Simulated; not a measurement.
The calculation used DFT PBE, scalar-relativistic, plane waves, PAW. All cells share a 420 eV cutoff and Γ-centred k meshes spaced at most about 0.3 Å⁻¹ (about 0.25 or finer for metals, 2π included). No spin polarisation.

These are static total energies at zero pressure.

**Question.** Which of these relaxed structures of ZnSi₃N is the lowest in energy?
A.

```cif
data_structure
_symmetry_space_group_name_H-M 'Cmmm'
_symmetry_Int_Tables_number 65
_cell_length_a 5.1236
_cell_length_b 10.2039
_cell_length_c 3.2645
_cell_angle_alpha 90.000
_cell_angle_beta 90.000
_cell_angle_gamma 90.000
_cell_volume 170.67
loop_
_atom_site_label
_atom_site_type_symbol
_atom_site_symmetry_multiplicity
_atom_site_Wyckoff_symbol
_atom_site_fract_x
_atom_site_fract_y
_atom_site_fract_z
_atom_site_occupancy
Zn1 Zn 2 a 0.00000 0.00000 0.00000 1
Si1 Si 4 i 0.00000 0.23618 0.00000 1
Si2 Si 2 b 0.50000 0.00000 0.00000 1
N1 N 2 c 0.50000 0.00000 0.50000 1
```

B.

```cif
data_structure
_symmetry_space_group_name_H-M 'P4mm'
_symmetry_Int_Tables_number 99
_cell_length_a 3.9285
_cell_length_b 3.9285
_cell_length_c 5.6770
_cell_angle_alpha 90.000
_cell_angle_beta 90.000
_cell_angle_gamma 90.000
_cell_volume 87.62
loop_
_atom_site_label
_atom_site_type_symbol
_atom_site_symmetry_multiplicity
_atom_site_Wyckoff_symbol
_atom_site_fract_x
_atom_site_fract_y
_atom_site_fract_z
_atom_site_occupancy
Zn1 Zn 1 a 0.00000 0.00000 0.09769 1
Si1 Si 1 a 0.00000 0.00000 0.51921 1
Si2 Si 2 c 0.50000 0.00000 0.76987 1
N1 N 1 b 0.50000 0.50000 0.78736 1
```

C.

```cif
data_structure
_symmetry_space_group_name_H-M 'P-6m2'
_symmetry_Int_Tables_number 187
_cell_length_a 4.1781
_cell_length_b 4.1781
_cell_length_c 4.9216
_cell_angle_alpha 90.000
_cell_angle_beta 90.000
_cell_angle_gamma 120.000
_cell_volume 74.40
loop_
_atom_site_label
_atom_site_type_symbol
_atom_site_symmetry_multiplicity
_atom_site_Wyckoff_symbol
_atom_site_fract_x
_atom_site_fract_y
_atom_site_fract_z
_atom_site_occupancy
Zn1 Zn 1 e 0.66667 0.33333 0.00000 1
Si1 Si 1 d 0.33333 0.66667 0.50000 1
Si2 Si 1 c 0.33333 0.66667 0.00000 1
Si3 Si 1 b 0.00000 0.00000 0.50000 1
N1 N 1 f 0.66667 0.33333 0.50000 1
```

**Answer.** B. The next of these, A, lies 138 meV/atom higher. Forms: B P4mm; A Cmmm; C P-6m2. B holds Si–Si nets (shortest 2.43 Å); C holds Si–Si bonds in all directions (shortest 2.41 Å) (bonds between like non-metal atoms; other contacts aren't counted). All come from invented guesses. The lowest form computed isn't among them: it has space group R3m (No. 160), 14.5 Å³/atom and lies 0.30 eV/atom below the best shown. Even the lowest of the cells shown lies +0.50 eV/atom against the elements.

Cells relaxed within their symmetry can be saddle points. Some types were kept out of the candidates beforehand, so the set may lack a known form.
